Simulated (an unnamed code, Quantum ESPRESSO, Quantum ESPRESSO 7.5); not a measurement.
# Ballistic transmission: 3 layers of Pd in Nb(100), on the host's sites

How well does the junction conduct in the ballistic limit? It is: 3 layers of Pd in Nb(100), on the host's sites.

Method: plane-wave DFT, PBE, GBRV ultrasoft pseudopotentials (cross-check by the unnamed code with PAW datasets), in Quantum ESPRESSO 7.5.

## (1) Starting point

The cell holds 24 atoms: 21 Nb and 3 Pd. Cell: a = 3.320 Å, b = 3.320 Å, c = 39.022 Å, α = 90.0°, β = 90.0°, γ = 90.0°. It derives from Nb. Regions: left lead, 10 atoms (10 Nb); channel, 4 atoms (3 Pd and 1 Nb); right lead, 10 atoms (10 Nb). The structure is stacked along c, and the current runs across the ab planes.

## (2) SCF with pw.x

One periodic cell holds a stretch of lead, the junction and more lead; the atoms stay as built.

File scf.in:

```
&control
  prefix = 'scf'
  outdir = './out'
  pseudo_dir = './pseudo'
  calculation = 'scf'
  tprnfor = .true.
/
&system
  ibrav = 0
  nat = 24
  ntyp = 2
  ecutwfc = 40
  ecutrho = 200
  occupations = 'smearing'
  smearing = 'mv'
  degauss = 0.01
/
&electrons
  conv_thr = 1e-07
  mixing_beta = 0.25
  electron_maxstep = 120
  mixing_mode = 'local-TF'
/
ATOMIC_SPECIES
  Nb  92.9064  nb_pbe_v1.uspp.F.UPF
  Pd  106.4200  pd_pbe_v1.4.uspp.F.UPF
CELL_PARAMETERS angstrom
  3.32000000000000 0.00000000000000 0.00000000000000
  0.00000000000000 3.32000000000000 0.00000000000000
  0.00000000000000 0.00000000000000 39.02172866163448
ATOMIC_POSITIONS crystal
  Nb  0.000000000000 0.000000000000 0.000000000000
  Nb  0.500000000000 0.500000000000 0.042540401385
  Nb  0.000000000000 0.000000000000 0.085080802770
  Nb  0.500000000000 0.500000000000 0.127621204155
  Nb  0.000000000000 0.000000000000 0.170161605540
  Nb  0.500000000000 0.500000000000 0.212702006925
  Nb  0.000000000000 0.000000000000 0.255242408310
  Nb  0.500000000000 0.500000000000 0.297782809695
  Nb  0.000000000000 0.000000000000 0.340323211079
  Nb  0.500000000000 0.500000000000 0.382863612464
  Pd  0.000000000000 0.000000000000 0.421909074976
  Pd  0.500000000000 0.500000000000 0.457459598615
  Pd  0.000000000000 0.000000000000 0.493010122254
  Nb  0.500000000000 0.500000000000 0.532055584766
  Nb  0.000000000000 0.000000000000 0.574595986151
  Nb  0.500000000000 0.500000000000 0.617136387536
  Nb  0.000000000000 0.000000000000 0.659676788921
  Nb  0.500000000000 0.500000000000 0.702217190305
  Nb  0.000000000000 0.000000000000 0.744757591690
  Nb  0.500000000000 0.500000000000 0.787297993075
  Nb  0.000000000000 0.000000000000 0.829838394460
  Nb  0.500000000000 0.500000000000 0.872378795845
  Nb  0.000000000000 0.000000000000 0.914919197230
  Nb  0.500000000000 0.500000000000 0.957459598615
K_POINTS automatic
  7 7 1 0 0 0
```

Run with:

```bash
$ OMP_NUM_THREADS=1 mpirun -n 4 pw.x -nk 2 -in scf.in > scf.out
```

Output:

```text
Program PWSCF v.7.5 starts
[citation notice left out]

     Parallel version (MPI & OpenMP), running on       4 processor cores
     Number of MPI processes:                 4
     Threads/MPI process:                     1

     MPI processes distributed on     1 nodes
[...]
Current dimensions of program PWSCF are:
     Max number of different atomic species (ntypx) = 10
     Max number of k-points (npk) =  40000
     Max angular momentum in pseudopotentials (lmaxx) =  4
     Message from routine setup:
     using ibrav=0 with symmetry is DISCOURAGED, use correct ibrav instead

     K-points division:     npool     =       2
     R & G space division:  proc/nbgrp/npool/nimage =       2
     Subspace diagonalization in iterative solution of the eigenvalue problem:
     a serial algorithm will be used

     Parallelization info
     --------------------
     sticks:   dense  smooth     PW     G-vecs:    dense   smooth      PW
     Min         310     248     72                69150    49586    8122
     Max         311     249     73                69185    49615    8145
     Sum         621     497    145               138335    99201   16267

     Using Slab Decomposition

     bravais-lattice index     =            0
     lattice parameter (alat)  =       6.2739  a.u.
     unit-cell volume          =    2902.5471 (a.u.)^3
     number of atoms/cell      =           24
     number of atomic types    =            2
     number of electrons       =       321.00
     number of Kohn-Sham states=          193
     kinetic-energy cutoff     =      40.0000  Ry
     charge density cutoff     =     200.0000  Ry
     scf convergence threshold =      1.0E-07
     mixing beta               =       0.2500
     number of iterations used =            8  local-TF  mixing
     Exchange-correlation=  SLA  PW   PBX  PBC
                           (   1   4   3   4   0   0   0)

     celldm(1)=   6.273891  celldm(2)=   0.000000  celldm(3)=   0.000000
     celldm(4)=   0.000000  celldm(5)=   0.000000  celldm(6)=   0.000000

     crystal axes: (cart. coord. in units of alat)
               a(1) = (   1.000000   0.000000   0.000000 )
               a(2) = (   0.000000   1.000000   0.000000 )
               a(3) = (   0.000000   0.000000  11.753533 )

     reciprocal axes: (cart. coord. in units 2 pi/alat)
               b(1) = (  1.000000  0.000000  0.000000 )
               b(2) = (  0.000000  1.000000  0.000000 )
               b(3) = (  0.000000  0.000000  0.085081 )

     PseudoPot. # 1 for Nb read from file:
     ./pseudo/nb_pbe_v1.uspp.F.UPF
     Pseudo is Ultrasoft + core correction, Zval = 13.0
     Generated by new atomic code, or converted to UPF format
     Using radial grid of  887 points,  6 beta functions with:
                l(1) =   0
                l(2) =   0
                l(3) =   1
                l(4) =   1
                l(5) =   2
                l(6) =   2
     Q(r) pseudized with  6 coefficients,  rinner =    1.000   1.000   1.000
                                                       1.000   1.000

     PseudoPot. # 2 for Pd read from file:
     ./pseudo/pd_pbe_v1.4.uspp.F.UPF
     Pseudo is Ultrasoft + core correction, Zval = 16.0
     Generated by new atomic code, or converted to UPF format
     Using radial grid of  887 points,  6 beta functions with:
                l(1) =   0
                l(2) =   0
                l(3) =   1
                l(4) =   1
                l(5) =   2
                l(6) =   2
     Q(r) pseudized with  8 coefficients,  rinner =    1.130   1.130   1.130
                                                       1.130   1.130

     atomic species   valence    mass     pseudopotential
     Nb               13.00    92.90640     Nb( 1.00)
     Pd               16.00   106.42000     Pd( 1.00)

      8 Sym. Ops. (no inversion) found

   Cartesian axes

     site n.     atom                  positions (alat units)
         1        Nb     tau(   1) = (   0.0000000   0.0000000   0.0000000  )
         2        Nb     tau(   2) = (   0.5000000   0.5000000   0.5000000  )
         3        Nb     tau(   3) = (   0.0000000   0.0000000   1.0000000  )
         4        Nb     tau(   4) = (   0.5000000   0.5000000   1.5000000  )
         5        Nb     tau(   5) = (   0.0000000   0.0000000   2.0000000  )
         6        Nb     tau(   6) = (   0.5000000   0.5000000   2.5000000  )
         7        Nb     tau(   7) = (   0.0000000   0.0000000   3.0000000  )
         8        Nb     tau(   8) = (   0.5000000   0.5000000   3.5000000  )
         9        Nb     tau(   9) = (   0.0000000   0.0000000   4.0000000  )
        10        Nb     tau(  10) = (   0.5000000   0.5000000   4.5000000  )
        11        Pd     tau(  11) = (   0.0000000   0.0000000   4.9589221  )
        12        Pd     tau(  12) = (   0.5000000   0.5000000   5.3767664  )
        13        Pd     tau(  13) = (   0.0000000   0.0000000   5.7946106  )
        14        Nb     tau(  14) = (   0.5000000   0.5000000   6.2535327  )
        15        Nb     tau(  15) = (   0.0000000   0.0000000   6.7535327  )
        16        Nb     tau(  16) = (   0.5000000   0.5000000   7.2535327  )
        17        Nb     tau(  17) = (   0.0000000   0.0000000   7.7535327  )
        18        Nb     tau(  18) = (   0.5000000   0.5000000   8.2535327  )
        19        Nb     tau(  19) = (   0.0000000   0.0000000   8.7535327  )
        20        Nb     tau(  20) = (   0.5000000   0.5000000   9.2535327  )
        21        Nb     tau(  21) = (   0.0000000   0.0000000   9.7535327  )
        22        Nb     tau(  22) = (   0.5000000   0.5000000  10.2535327  )
        23        Nb     tau(  23) = (   0.0000000   0.0000000  10.7535327  )
        24        Nb     tau(  24) = (   0.5000000   0.5000000  11.2535327  )

     number of k points=    10  Marzari-Vanderbilt smearing, width (Ry)=  0.0100
                       cart. coord. in units 2pi/alat
        k(    1) = (   0.0000000   0.0000000   0.0000000), wk =   0.0408163
        k(    2) = (   0.0000000   0.1428571   0.0000000), wk =   0.1632653
        k(    3) = (   0.0000000   0.2857143   0.0000000), wk =   0.1632653
        k(    4) = (   0.0000000   0.4285714   0.0000000), wk =   0.1632653
        k(    5) = (   0.1428571   0.1428571   0.0000000), wk =   0.1632653
        k(    6) = (   0.1428571   0.2857143   0.0000000), wk =   0.3265306
        k(    7) = (   0.1428571   0.4285714   0.0000000), wk =   0.3265306
        k(    8) = (   0.2857143   0.2857143   0.0000000), wk =   0.1632653
[...]
-12.4978 -12.4951 -12.4888 -12.4814 -12.4734 -12.4545 -12.4417 -12.4360
   -12.4258 -12.4059 -12.3932 -12.3845 -12.3685 -12.3524 -12.3382 -12.3370
   -12.3254 -12.3205 -12.3153 -12.3093 -12.2979 -12.2979 -12.2956 -12.2525
   -12.2367 -12.1833 -12.1750 -12.1266 -12.1230 -12.0748 -12.0726 -12.0295
   -12.0285 -12.0000 -11.9998 -11.9863 -11.9861  12.6617  12.7138  13.1887
    13.5529  13.5896  13.6288  13.7031  13.8561  14.1692  14.1751  14.2292
    14.2521  14.3256  14.3807  14.4230  14.4741  14.4753  14.5920  14.6170
    14.6809  14.7237  14.7240  14.7520  14.9241  14.9763  15.1503  15.1866
    15.3630  15.3886  15.5427  15.5562  16.0094  16.0528  16.0590  16.1528
    16.2306  16.2319  16.2527  16.2792  16.3151  16.3818  16.4739  16.4885
    16.5584  16.6290  16.7165  16.7753  16.8850  16.9158  16.9571  17.0664
    17.0923  17.2249  17.2588  17.3411  17.3447  17.3453  17.3834  17.4471
    17.5410  17.5780  17.5838  17.6142  17.7954  17.9160  18.0495  18.1268
    18.2402  18.2857  18.3112  18.3569  18.3720  18.4802  18.7120  18.7717
    18.7844  18.8715  19.0355  19.0576  19.1453  19.1672  19.2097  19.2190
    19.2430  19.3153  19.4446  19.4879  19.4986  19.6326  19.6444  19.7451
    19.8204  19.8343  20.0238  20.0887  20.1150  20.2965  20.3164  20.4021
    20.5826

          k = 0.1429 0.1429 0.0000 ( 12431 PWs)   bands (ev):

   -37.2770 -37.2769 -36.5832 -36.5760 -36.5698 -36.5613 -36.5425 -36.5188
   -36.4999 -36.4772 -36.4493 -36.4191 -36.3929 -36.3659 -36.3410 -36.3204
   -36.3069 -36.2910 -36.2755 -36.2651 -36.2637 -32.7065 -32.6117 -32.6108
   -32.5987 -32.5900 -32.5853 -32.1168 -31.9180 -31.9102 -13.4198 -13.4175
   -13.3269 -13.3268 -13.3214 -13.3214 -12.9807 -12.9803 -12.9550 -12.9544
   -12.9264 -12.9199 -12.9175 -12.9028 -12.8808 -12.8754 -12.8685 -12.8297
   -12.8277 -12.8258 -12.7824 -12.7786 -12.7549 -12.7197 -12.6866 -12.6741
   -12.6550 -12.6224 -12.6132 -12.5893 -12.5615 -12.5451 -12.5199 -12.4896
   -12.4786 -12.4449 -12.4171 -12.4142 -12.3716 -12.3499 -12.3449 -12.2969
   -12.2880 -12.2791 -12.2401 -12.2247 -12.2212 -12.1857 -12.1601 -12.1508
   -12.1165 -12.1079 -12.0853 -12.0581 -12.0568 -12.0423 -12.0332 -12.0241
   -12.0211 -12.0163 -12.0155 -11.9877 -11.9754  11.6727  12.6108  12.6899
    12.9088  12.9808  13.0587  13.0941  13.3412  13.3556  13.7210  13.7442
    13.7814  14.1808  14.2378  14.2852  14.3791  14.3899  14.6218  14.6773
    14.7427  14.7816  14.7932  14.8524  14.8574  14.9322  14.9332  15.0678
    15.0739  15.1954  15.2955  15.3435  15.3472  15.3524  15.4093  15.5656
    15.6054  15.6120  15.7126  15.7174  15.8101  15.9938  16.1168  16.1478
    16.3371  16.3480  16.5513  16.5751  16.7256  16.8929  16.8974  17.0497
    17.1833  17.2709  17.2724  17.3063  17.3604  17.3728  17.4187  17.4511
    17.4841  17.5230  17.5963  17.5992  17.6018  17.6490  17.7134  17.7196
    17.7675  17.8081  17.8752  17.9289  18.1014  18.3834  18.4275  18.6340
    18.6661  18.7196  18.9243  19.0569  19.1026  19.3892  19.4623  19.5788
    19.5877  19.6634  19.7212  19.7804  19.8117  19.8846  19.9055  20.0755
    20.1269  20.1274  20.2454  20.3488  20.4880  20.4923  20.5591  20.5721
    20.6058

          k = 0.1429 0.2857 0.0000 ( 12410 PWs)   bands (ev):

   -37.2655 -37.2653 -36.5330 -36.5327 -36.5265 -36.5167 -36.5002 -36.4829
   -36.4704 -36.4529 -36.4312 -36.4083 -36.3901 -36.3714 -36.3544 -36.3405
   -36.3331 -36.3233 -36.3131 -36.3037 -36.3034 -32.7105 -32.6162 -32.6137
   -32.6002 -32.5970 -32.5851 -32.1118 -31.9255 -31.9148 -13.4498 -13.4496
   -13.4394 -13.4375 -13.2882 -13.2880 -13.0846 -13.0839 -13.0585 -13.0556
   -13.0244 -13.0162 -12.9894 -12.9835 -12.9733 -12.9695 -12.9430 -12.8894
   -12.8390 -12.8008 -12.7638 -12.7446 -12.7356 -12.7099 -12.7062 -12.6833
   -12.6723 -12.6407 -12.6237 -12.5814 -12.5652 -12.5370 -12.5183 -12.5089
   -12.5046 -12.4660 -12.4535 -12.4171 -12.3917 -12.3646 -12.3294 -12.3147
   -12.2711 -12.2693 -12.2260 -12.2220 -12.1885 -12.1872 -12.1602 -12.1561
   -12.1533 -12.1492 -12.1277 -12.1027 -12.0821 -12.0644 -12.0505 -12.0398
   -12.0336 -12.0317 -12.0305 -12.0248 -12.0243  12.4402  13.0997  13.1353
    13.3994  13.5307  13.5603  13.6410  13.8011  13.8433  13.8919  13.9719
    14.1452  14.2832  14.4264  14.4682  14.6335  14.6534  14.7293  14.8114
    14.8254  14.9457  15.0263  15.1348  15.1761  15.1913  15.2707  15.3382
    15.4034  15.4119  15.4679  15.5032  15.5558  15.5881  15.6072  15.6994
    15.8051  15.8932  16.0917  16.2610  16.3889  16.4448  16.5122  16.5150
    16.5474  16.5593  16.6226  16.6354  16.6383  16.6579  16.7406  16.8155
    16.8461  16.9156  16.9960  16.9965  17.1548  17.1663  17.1858  17.2326
    17.2484  17.2749  17.2978  17.3111  17.3404  17.3862  17.4044  17.4156
    17.4997  17.5607  17.5926  17.6341  17.6963  17.7092  17.7856  18.1136
    18.3469  18.6600  18.6830  18.7992  19.1295  19.2857  19.4784  19.7792
    19.8462  19.9379  19.9491  20.0133  20.1844  20.2035  20.2478  20.2517
    20.3103  20.3203  20.3665  20.3735  20.4449  20.4598  20.5270  20.5356
    20.5876

[...]
the Fermi energy is    17.7377 ev

!    total energy              =   -3072.78457014 Ry
     estimated scf accuracy    <       0.00000010 Ry
     smearing contrib. (-TS)   =       0.00318475 Ry
     internal energy E=F+TS    =   -3072.78775489 Ry

     The total energy is F=E-TS. E is the sum of the following terms:
     one-electron contribution =   -1234.39194910 Ry
     hartree contribution      =     800.01156429 Ry
     xc contribution           =    -480.95833990 Ry
     ewald contribution        =   -2157.44903019 Ry

     convergence has been achieved in  39 iterations

     negative rho (up, down):  2.402E-01 0.000E+00

     Forces acting on atoms (cartesian axes, Ry/au):

     atom    1 type  1   force =     0.00000000    0.00000000    0.00118614
     atom    2 type  1   force =     0.00000000    0.00000000   -0.00066630
     atom    3 type  1   force =     0.00000000    0.00000000   -0.00141323
     atom    4 type  1   force =     0.00000000    0.00000000   -0.00042720
     atom    5 type  1   force =     0.00000000    0.00000000    0.00092478
     atom    6 type  1   force =     0.00000000    0.00000000   -0.00109251
     atom    7 type  1   force =     0.00000000    0.00000000   -0.00285916
     atom    8 type  1   force =     0.00000000    0.00000000    0.01307198
     atom    9 type  1   force =     0.00000000    0.00000000   -0.00369680
     atom   10 type  1   force =     0.00000000    0.00000000    0.01513592
     atom   11 type  2   force =     0.00000000    0.00000000   -0.05402634
     atom   12 type  2   force =     0.00000000    0.00000000    0.00001705
     atom   13 type  2   force =     0.00000000    0.00000000    0.05402987
     atom   14 type  1   force =     0.00000000    0.00000000   -0.01504392
     atom   15 type  1   force =     0.00000000    0.00000000    0.00374878
     atom   16 type  1   force =     0.00000000    0.00000000   -0.01321842
     atom   17 type  1   force =     0.00000000    0.00000000    0.00289615
     atom   18 type  1   force =     0.00000000    0.00000000    0.00118520
     atom   19 type  1   force =     0.00000000    0.00000000   -0.00105794
     atom   20 type  1   force =     0.00000000    0.00000000    0.00040031
     atom   21 type  1   force =     0.00000000    0.00000000    0.00152263
     atom   22 type  1   force =     0.00000000    0.00000000    0.00056984
     atom   23 type  1   force =     0.00000000    0.00000000   -0.00124693
     atom   24 type  1   force =     0.00000000    0.00000000    0.00006010

     Total force =     0.081831     Total SCF correction =     0.000706

[...]
=------------------------------------------------------------------------------=
   JOB DONE.
=------------------------------------------------------------------------------=
```

Wall time 15 min (4 MPI ranks of Arm Neoverse V1, shared host); peak memory 1.4 GiB; 61 min of CPU time.

Read from the output:

```
free energy  : -41807.3639 eV
Fermi energy : 17.74 eV
```

The program's own clock; routines nest. Time by routine:

```csv
routine,wall time (s),calls
PWSCF,919.9,1
electrons,903.7,1
c_bands,809.5,39
cegterg,774.2,195
h_psi,337.3,922
fftw,161.8,223435
vloc_psi,147.7,922
calbec,134.8,1137
h_psi:calbec,93.76,922
add_vuspsi,92.48,922
s_psi,92.36,922
sum_band,80.01,39
cdiaghg,53.35,917
init_run,11.38,1
```

The run needed 39 iterations to bring the estimated error under 1e-07 Ry; the largest force on any atom, held or free, is 1.39 eV/Å.

[end of part 1 of 4]

[Logs are printed without paths, hosts, clocks, repeated set-up lines and the standing remarks that a program may print on its own settings, such as how far it seeks lower states.]

[Hosts, paths, dates, database ids (printed as entryN), source tags and the programs' standing remarks are cut or masked in the printed files.]

[Maps of the electrostatic potential energy from the unnamed code leave out the sawtooth potential of an applied field or a dipole correction, so their vacuum need not be flat; planar profiles and work functions include it.]
